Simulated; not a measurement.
# How the conductance of CoSi2/AlP/CoSi2 changes with thickness

How fast does the current through CoSi2/AlP/CoSi2 fall with each added layer? Both electrodes are CoSi2 fluorite(111); the barrier is AlP zinc blende(111) (whole bilayers). In the first transport cell, after relaxation, the nearest pair of electrode and barrier is Si–P at 2.30 Å, along the normal, at the lower face and Si–Al at 2.52 Å, along the normal, at the upper one. All share a net of side 3.79 Å, which strains the lower electrode by +0.0 % and the barrier by -2.7 %, against typed lattice constants near PBE's. The first steps treat the bulk electrodes alone.

Method: PBE DFT, plane waves, PAW files, in the first sound run; inputs show where later runs differ.

### Step 1. Starting point

The structure is cubic, space group Fm-3m (No. 225). Conventional cell: a = 5.360 Å, b = 5.360 Å, c = 5.360 Å, α = 90.00°, β = 90.00°, γ = 90.00°. Nearest to Si lie 4 Co at 2.32 Å. Nearest to Co lie 8 Si at 2.32 Å. Farther neighbours are not listed.

### Step 2. Layer spacing of the electrode

The electrode is held to the junction's net and relaxed along the normal; its spacing is used for the ideal lead layers.

File input.yaml:

```yaml
crystal:
  lattice:
    - [3.79, 0.0, 0.0]
    - [-1.895, 3.2822362803, 0.0]
    - [0.0, 0.0, 9.283950671]
  atoms:
    - { symbol: Si, position: [0.0, 0.0, 0.0] }
    - { symbol: Co, position: [0.3333333333, 0.6666666667, 0.0833333333] }
    - { symbol: Si, position: [0.6666666667, 0.3333333333, 0.1666666667] }
    - { symbol: Si, position: [0.3333333333, 0.6666666667, 0.3333333333] }
    - { symbol: Co, position: [0.6666666667, 0.3333333333, 0.4166666667] }
    - { symbol: Si, position: [0.0, 0.0, 0.5] }
    - { symbol: Si, position: [0.6666666667, 0.3333333333, 0.6666666667] }
    - { symbol: Co, position: [0.0, 0.0, 0.75] }
    - { symbol: Si, position: [0.3333333333, 0.6666666667, 0.8333333333] }
kpoints:
  mp_grid: { grid: [12, 12, 3] }
scf:
  occupations: { method: fermi_dirac, width: 0.1 }
  max_iter: 150
hamiltonian:
  xc: pbe
relax:
  f_tol: 0.01
  max_steps: 40
  cell: { fix: [a, b, angles] }
```

Command:

```bash
> dft run input.yaml --threads 8 --pin off --max-ram 24576MiB --backend cpu --events-out ev --progress --plain --runs-dir out
```

Numbers of over 12 decimals in the logs are rounded to 6 here.

The program printed:

```text
Engine: dft, aarch64-unknown-linux-gnu
Pseudopotentials: kind: paw
Pseudopotential: Si, paw, valence charge 4, recommended cutoff 420 eV (normal), Si.paw
Pseudopotential: Co, paw, valence charge 17, recommended cutoff 420 eV (normal), Co.paw
Functional definition: PBE
  parameter kappa = 0.804
  parameter beta = 0.066725
  exchange = pbe_x(kappa = kappa, mu = beta*pi^2/3)
  correlation = pbe_c(beta = beta)
Crystal: 9 atoms, lattice volume = 115.489 Å³
Basis set: ecut = 420 eV, 2263 PW (Γ), exchange–correlation on 54×54×128 points (8 copies of the dense FFT grid, shifted against one another)
Bands: 47, of which v1, the nominal top of the filled ones, is band 38 counted from 1 (37 counted from 0)
Symmetry: 36 space group operations
Space group: R-3m (ITA 166), of the structure as read, at distance tolerance 4.9e-5 Å
k-points: 50 of 432
Non-local potential: Si, projectors of the file, l = 0: 2, l = 1: 2, l = 2: 2
Non-local potential: Co, projectors of the file, l = 0: 3, l = 1: 2, l = 2: 3, l = 3: 1
PAW form: soft (Blöchl's): semilocal exchange-correlation on the pseudo side does not see the compensation charge
PAW one-centre angular grid: Si, 110 points (default); XC on 64 Gauss nodes
PAW one-centre angular grid: Co, 590 points (default); XC on 64 Gauss nodes
Initial density: superposition of atomic densities (neutral atoms: chi_scale 0, normalization atom), corrected by the library's trained network
Initial wavefunctions: pseudopotential atomic-orbital guess
Functional: x = pbe(κ = 0.804, μ = 0.219515), c = pbe(β = 0.066725)
SCF iter   1: F=—  HF=-19197.599378 eV  |F-HF|=—  |Δ(HF+E_count)|=         —  Δρ=5.15e-3  dr2=3.22e-2  ethr=1.77e-3  ⟨swp⟩=7.3  Hψ=9894  notcnv=0  defer=4
preconditioner: auto → Kerker (q_TF=auto, 2.539 Å⁻¹)  [metal: Δε(μ)=0.034 eV  Ē_g=7.159 eV  σ=0.100 eV  W_gap=0.08  n_scr=36 (ndim 8)  ℏωp=24.7 eV  f_vac=0.003  D(μ)=2.88/eV (n_scr^D=24)]
SCF iter   2: F=—  HF=-19197.598572 eV  |F-HF|=—  |Δ(HF+E_count)|=   8.06e-4  Δρ=3.69e-3  dr2=1.83e-2  ethr=4.30e-5  ⟨swp⟩=1.9  Hψ=3301  notcnv=0  defer=8
SCF iter   3: F=—  HF=-19197.599637 eV  |F-HF|=—  |Δ(HF+E_count)|=   1.06e-3  Δρ=4.97e-3  dr2=1.87e-2  ethr=2.44e-5  ⟨swp⟩=2.0  Hψ=3287  notcnv=0  defer=10
SCF iter   4: F=—  HF=-19197.598288 eV  |F-HF|=—  |Δ(HF+E_count)|=   1.35e-3  Δρ=2.17e-3  dr2=3.88e-3  ethr=2.44e-5  ⟨swp⟩=1.0  Hψ=2295  notcnv=0  defer=10
SCF iter   5: F=—  HF=-19197.598068 eV  |F-HF|=—  |Δ(HF+E_count)|=   2.21e-4  Δρ=9.77e-4  dr2=7.74e-4  ethr=5.17e-6  ⟨swp⟩=1.0  Hψ=2295  notcnv=0  defer=10
SCF iter   6: F=—  HF=-19197.598020 eV  |F-HF|=—  |Δ(HF+E_count)|=   4.76e-5  Δρ=1.71e-4  dr2=2.51e-5  ethr=1.03e-6  ⟨swp⟩=1.9  Hψ=2645  notcnv=0  defer=10
SCF iter   7: F=—  HF=-19197.597964 eV  |F-HF|=—  |Δ(HF+E_count)|=   5.62e-5  Δρ=5.15e-5  dr2=2.43e-6  ethr=3.35e-8  ⟨swp⟩=2.1  Hψ=3270  notcnv=0  defer=10
SCF iter   8: F=-19197.597964 eV  HF=-19197.597964 eV  |F-HF|=5.96e-8  |Δ(HF+E_count)|=   5.16e-8  Δρ=9.22e-6  dr2=6.69e-8  ethr=1.33e-10  ⟨swp⟩=3.4  Hψ=9926  notcnv=0
SCF 1 converged in 8 iterations: F = -19197.597964 eV  dr2 = 6.69e-8
  greatest PAW one-centre occupation: 1.000 electrons in one spin orbital (limit 2), on the Co atom at site 7 (counted from 0), in its partial waves of l = 0
relax step   1: F+E_penalty+E_count = -19197.59796372 eV  Δ(F+E_penalty+E_count) = +0.000e0 eV  max|allowed force component| = 1.347e-2 eV/Å  Δτ_max = 0.0000 Å  P = +0.036 GPa  Ω = 115.489 Å³  fix = [a, b, alpha, beta, gamma]  reactions: a +0.157, b +0.157 GPa  (8 SCF iters, dr2 threshold 1.00e-7 eV, accepted)
Crystal: 9 atoms, lattice volume = 115.427 Å³
Initial density: handed on by an earlier stage of this run
Initial wavefunctions: those handed on with the density
iter 1 solved again at ethr=5.57e-9 eV; its pass at ethr=3.10e-3 eV (dr2=4.18e-6 eV) is discarded
SCF iter   1: F=—  HF=-19197.598145 eV  |F-HF|=—  |Δ(HF+E_count)|=         —  Δρ=9.09e-5  dr2=4.54e-6  ethr=5.57e-9  ⟨swp⟩=3.4  Hψ=11550  notcnv=0
preconditioner: auto → Kerker (q_TF=auto, 2.539 Å⁻¹)  [metal: Δε(μ)=0.028 eV  Ē_g=7.172 eV  σ=0.100 eV  W_gap=0.07  n_scr=36 (ndim 8)  ℏωp=24.7 eV  f_vac=0.000  D(μ)=2.85/eV (n_scr^D=24)]
SCF iter   2: F=—  HF=-19197.598101 eV  |F-HF|=—  |Δ(HF+E_count)|=   4.45e-5  Δρ=4.98e-5  dr2=1.94e-6  ethr=5.57e-9  ⟨swp⟩=1.0  Hψ=2352  notcnv=0
SCF iter   3: F=—  HF=-19197.598100 eV  |F-HF|=—  |Δ(HF+E_count)|=   1.56e-7  Δρ=1.17e-5  dr2=2.02e-7  ethr=2.58e-9  ⟨swp⟩=1.2  Hψ=2604  notcnv=0
iter 4 did not close the SCF: its close was put off for the readings that it lacked (scf_convergence_deferred on its scf_iter line)
SCF iter   4: F=-19197.598100 eV  HF=-19197.598100 eV  |F-HF|=1.69e-8  |Δ(HF+E_count)|=   5.14e-9  Δρ=5.12e-6  dr2=3.76e-8  ethr=2.70e-10  ⟨swp⟩=2.2  Hψ=3470  notcnv=0
iter 5 did not close the SCF: its close was put off for the readings that it lacked (scf_convergence_deferred on its scf_iter line)
SCF iter   5: F=-19197.598100 eV  HF=-19197.598100 eV  |F-HF|=2.38e-9  |Δ(HF+E_count)|=   7.24e-9  Δρ=3.14e-6  dr2=9.49e-9  ethr=5.01e-11  ⟨swp⟩=2.0  Hψ=3325  notcnv=0
SCF iter   6: F=-19197.598100 eV  HF=-19197.598100 eV  |F-HF|=1.06e-10  |Δ(HF+E_count)|=   1.96e-9  Δρ=8.88e-7  dr2=6.34e-10  ethr=1.27e-11  ⟨swp⟩=2.0  Hψ=6814  notcnv=0
SCF 2 converged in 6 iterations: F = -19197.598100 eV  dr2 = 6.34e-10
relax step   2: F+E_penalty+E_count = -19197.59810049 eV  Δ(F+E_penalty+E_count) = -1.368e-4 eV  max|allowed force component| = 9.292e-3 eV/Å  Δτ_max = 0.0008 Å  P = +0.133 GPa  Ω = 115.427 Å³  energy of the carried Pulay correction = +2.742e-5 eV  fix = [a, b, alpha, beta, gamma]  reactions: a +0.232, b +0.232 GPa  (6 SCF iters, dr2 threshold 1.07e-7 eV, accepted)
Crystal: 9 atoms, lattice volume = 115.377 Å³
iter 1 solved again at ethr=8.70e-9 eV; its pass at ethr=3.10e-3 eV (dr2=6.53e-6 eV) is discarded
SCF iter   1: F=—  HF=-19197.598209 eV  |F-HF|=—  |Δ(HF+E_count)|=         —  Δρ=9.63e-5  dr2=6.53e-6  ethr=8.70e-9  ⟨swp⟩=2.7  Hψ=10449  notcnv=0
preconditioner: auto → Kerker (q_TF=auto, 2.539 Å⁻¹)  [metal: Δε(μ)=0.030 eV  Ē_g=7.175 eV  σ=0.100 eV  W_gap=0.07  n_scr=36 (ndim 8)  ℏωp=24.7 eV  f_vac=0.000  D(μ)=2.85/eV (n_scr^D=24)]
SCF iter   2: F=—  HF=-19197.598164 eV  |F-HF|=—  |Δ(HF+E_count)|=   4.49e-5  Δρ=5.52e-5  dr2=2.76e-6  ethr=8.70e-9  ⟨swp⟩=1.0  Hψ=2350  notcnv=0
SCF iter   3: F=—  HF=-19197.598164 eV  |F-HF|=—  |Δ(HF+E_count)|=   3.83e-7  Δρ=1.19e-5  dr2=1.50e-7  ethr=3.68e-9  ⟨swp⟩=2.3  Hψ=3394  notcnv=0
SCF iter   4: F=—  HF=-19197.598164 eV  |F-HF|=—  |Δ(HF+E_count)|=   1.11e-8  Δρ=4.20e-6  dr2=2.94e-8  ethr=2.00e-10  ⟨swp⟩=2.1  Hψ=3562  notcnv=0
iter 5 did not close the SCF: its close was put off for the readings that it lacked (scf_convergence_deferred on its scf_iter line)
SCF iter   5: F=-19197.598164 eV  HF=-19197.598164 eV  |F-HF|=6.04e-10  |Δ(HF+E_count)|=   7.20e-9  Δρ=2.64e-6  dr2=7.13e-9  ethr=3.92e-11  ⟨swp⟩=2.0  Hψ=3267  notcnv=0
SCF iter   6: F=-19197.598164 eV  HF=-19197.598164 eV  |F-HF|=5.46e-11  |Δ(HF+E_count)|=   1.90e-9  Δρ=7.37e-7  dr2=6.00e-10  ethr=9.51e-12  ⟨swp⟩=2.5  Hψ=7713  notcnv=0
SCF 3 converged in 6 iterations: F = -19197.598164 eV  dr2 = 6.00e-10
relax step   3: F+E_penalty+E_count = -19197.59816392 eV  Δ(F+E_penalty+E_count) = -6.342e-5 eV  max|allowed force component| = 1.408e-3 eV/Å  Δτ_max = 0.0011 Å  P = +0.211 GPa  Ω = 115.377 Å³  energy of the carried Pulay correction = +4.952e-5 eV  fix = [a, b, alpha, beta, gamma]  reactions: a +0.308, b +0.308 GPa  (6 SCF iters, dr2 threshold 1.05e-8 eV, accepted)
Initial wavefunctions: pseudopotential atomic-orbital guess (no wavefunctions were taken with the density)
iter 1 solved again at ethr=4.36e-6 eV; its pass at ethr=3.10e-3 eV (dr2=3.27e-3 eV) is discarded
SCF iter   1: F=—  HF=-19197.598165 eV  |F-HF|=—  |Δ(HF+E_count)|=         —  Δρ=4.39e-6  dr2=3.94e-9  ethr=4.36e-6  ⟨swp⟩=2.9  Hψ=14703  notcnv=0
eigensolver tolerance schedule: the retry pair's looser diagonalisation over-reported the residual by 828776.86 of it (diagonalisation noise at an unbounded share of the residual, at the tolerance the schedule requests for it); recorded, not acted on — ethr = c·dr2/N_el stays at c = 1.0e-1
preconditioner: auto → Kerker (q_TF=auto, 2.539 Å⁻¹)  [metal: Δε(μ)=0.029 eV  Ē_g=7.175 eV  σ=0.100 eV  W_gap=0.07  n_scr=36 (ndim 8)  ℏωp=24.7 eV  f_vac=0.000  D(μ)=2.85/eV (n_scr^D=24)]
SCF iter   2: F=—  HF=-19197.598124 eV  |F-HF|=—  |Δ(HF+E_count)|=   4.08e-5  Δρ=1.80e-6  dr2=1.77e-9  ethr=5.26e-12  ⟨swp⟩=4.0  Hψ=6976  notcnv=0
SCF iter   3: F=—  HF=-19197.598124 eV  |F-HF|=—  |Δ(HF+E_count)|=  5.82e-11  Δρ=7.95e-7  dr2=6.14e-10  ethr=2.36e-12  ⟨swp⟩=1.8  Hψ=3859  notcnv=0
SCF iter   4: F=—  HF=-19197.598124 eV  |F-HF|=—  |Δ(HF+E_count)|=  6.18e-11  Δρ=4.36e-7  dr2=1.40e-10  ethr=1.00e-12  ⟨swp⟩=2.4  Hψ=3418  notcnv=0
iter 5 did not close the SCF: its close was put off for the readings that it lacked (scf_convergence_deferred on its scf_iter line)
SCF iter   5: F=-19197.598124 eV  HF=-19197.598124 eV  |F-HF|=1.46e-11  |Δ(HF+E_count)|=  1.46e-11  Δρ=1.54e-7  dr2=3.41e-11  ethr=1.00e-12  ⟨swp⟩=1.0  Hψ=2350  notcnv=0
iter 6 did not close the SCF: its close was put off for the readings that it lacked (scf_convergence_deferred on its scf_iter line)
SCF iter   6: F=-19197.598124 eV  HF=-19197.598124 eV  |F-HF|=3.64e-12  |Δ(HF+E_count)|=  1.09e-11  Δρ=1.02e-7  dr2=8.68e-12  ethr=1.00e-12  ⟨swp⟩=1.0  Hψ=2350  notcnv=0
iter 7 did not close the SCF: its close was put off for the readings that it lacked (scf_convergence_deferred on its scf_iter line)
SCF iter   7: F=-19197.598124 eV  HF=-19197.598124 eV  |F-HF|=3.64e-12  |Δ(HF+E_count)|=  3.64e-12  Δρ=3.74e-8  dr2=1.29e-12  ethr=1.00e-12  ⟨swp⟩=1.0  Hψ=2350  notcnv=0
iter 8 did not close the SCF: its close was put off for the readings that it lacked (scf_convergence_deferred on its scf_iter line)
SCF iter   8: F=-19197.598124 eV  HF=-19197.598124 eV  |F-HF|=3.64e-12  |Δ(HF+E_count)|=    0.00e0  Δρ=1.36e-8  dr2=1.53e-13  ethr=1.00e-12  ⟨swp⟩=1.0  Hψ=2350  notcnv=0
SCF iter   9: F=-19197.598124 eV  HF=-19197.598124 eV  |F-HF|=3.64e-12  |Δ(HF+E_count)|=  3.64e-12  Δρ=3.96e-9  dr2=1.20e-14  ethr=1.00e-12  ⟨swp⟩=1.0  Hψ=4900  notcnv=0
SCF 4 converged in 9 iterations: F = -19197.598124 eV  dr2 = 1.20e-14
relax step   4: F+E_penalty+E_count = -19197.59812448 eV  Δ(F+E_penalty+E_count) = +3.944e-5 eV  max|allowed force component| = 1.412e-3 eV/Å  Δτ_max = 0.0000 Å  P = +0.211 GPa  Ω = 115.377 Å³  fix = [a, b, alpha, beta, gamma]  reactions: a +0.308, b +0.308 GPa  stress off target by 1.65e-2 GPa on what of the cell is left free  SCF on the basis re-selected at this cell (its energy is not comparable with the rows above)  (9 SCF iters)
basis re-selected at this cell: Δ(F+E_penalty+E_count) = +3.944e-5 eV, ΔP = -0.001 GPa vs the last step (what re-selecting the basis moved, of the pressure what is left beyond the Pulay correction that the steps carried, after the strain that the cell walked since its last selection, with what the two solves' SCF thresholds leave and, on support functions, any second-order correction that the steps lacked; it is no m [...]
SCF converged after 9 iterations
Free energy (F): -19197.598124 eV
Harris-Foulkes:  -19197.598124 eV  (|F-HF|=3.64e-12)
Internal energy: -19197.500720 eV  (E = F + TS)
E sigma→0 (E₀):  -19197.549422 eV
Entropy (-TS):   -0.097404 eV (-10.823 meV/atom)
Fermi energy:    12.858933 eV
--- Per-component energies (eV) ---
  E_band       = -853.648271
  E_kinetic    = 1642.316528
  E_local      = -12292.666004  (includes V_loc(G=0)·N_el)
  E_nonlocal   = 1503.684764
  E_hartree    = 5348.254331
  E_xc         = -822.203583
  E_vxc        = -915.638006  (∫ρ·V_xc dr)
  E_paw        = -7624.287515  (= ΣΔE_a)
  E_vpaw       = -1487.854681  (= ΣTr[D̂ρ^β])
  E_aug_tail   = 0.000468  (compensation charges beyond the density's cutoff)
  E_ewald      = -6952.599710
  E_smearing   = -0.097404  (= −TS)
  E_closure    = 0.000000  (closes the sum)
  Σ components = -19197.598124   (vs F -19197.598124, Δ=0.00e0)
--- Forces (eV/Å), atoms counted from 1 ---
  atom   1  Si    -0.00000000     0.00000000     0.00141229
  atom   2  Co    -0.00000000     0.00000000     0.00000000
  atom   3  Si     0.00000000    -0.00000000    -0.00141229
  atom   4  Si     0.00000000     0.00000000     0.00141229
  atom   5  Co     0.00000000     0.00000000    -0.00000000
  atom   6  Si    -0.00000000    -0.00000000    -0.00141229
  atom   7  Si     0.00000000     0.00000000     0.00141229
  atom   8  Co     0.00000000    -0.00000000     0.00000000
  atom   9  Si    -0.00000000    -0.00000000    -0.00141229
  max |Σ_I F_I| component: 4.93e-17 eV/Å
--- Stress (GPa, compression-positive) ---
        0.307721      -0.000000       0.000000
       -0.000000       0.307721       0.000000
        0.000000       0.000000       0.016478
  P = ⅓ Tr σ = 0.2106 GPa (2.106 kbar)
--- Relaxed structure (3 steps of the walk, 3 accepted, 1 SCFs on fresh bases) ---
  F+E_penalty+E_count = -19197.59812448 eV   max|allowed force component| = 1.412e-3 eV/Å   (the final SCF, on the basis selected at the relaxed cell)
  cell:  # Å, volume = 115.3769 Å³
    - [3.790000, 0, 0]
    - [-1.895000, 3.282236, 0]
    - [0, 0, 9.274914]
  atoms:
    - { symbol: Si, position: [0, 0, 0.000203458] }
    - { symbol: Co, position: [0.333333, 0.666667, 0.083333] }
    - { symbol: Si, position: [0.666667, 0.333333, 0.166463] }
    - { symbol: Si, position: [0.333333, 0.666667, 0.333537] }
    - { symbol: Co, position: [0.666667, 0.333333, 0.416667] }
    - { symbol: Si, position: [0, 0, 0.499797] }
    - { symbol: Si, position: [0.666667, 0.333333, 0.666870] }
    - { symbol: Co, position: [0, 0, 0.750000] }
    - { symbol: Si, position: [0.333333, 0.666667, 0.833130] }
```

Wall time 8.8 s (8 threads of Arm Neoverse V2, shared host); peak memory 0.71 GiB.

This run has no spin polarisation, although Co can carry a moment.

Little changed from the start: no atom moved by 0.005 Å and no cell edge by 0.1 %.

This step gave:

| Property | Result |
| --- | --- |
| free energy | -19197.5981 eV |
| Fermi energy | 12.86 eV |
| pressure | 0.2106 GPa |

(Part 1 of 6 ends here.)

[Logs are printed without paths, hosts, clocks, repeated set-up lines and the standing remarks that a program may print on its own settings, such as how far it seeks lower states.]

[Hosts, paths, dates, database ids (printed as entryN), source tags and the programs' standing remarks are cut or masked in the printed files.]
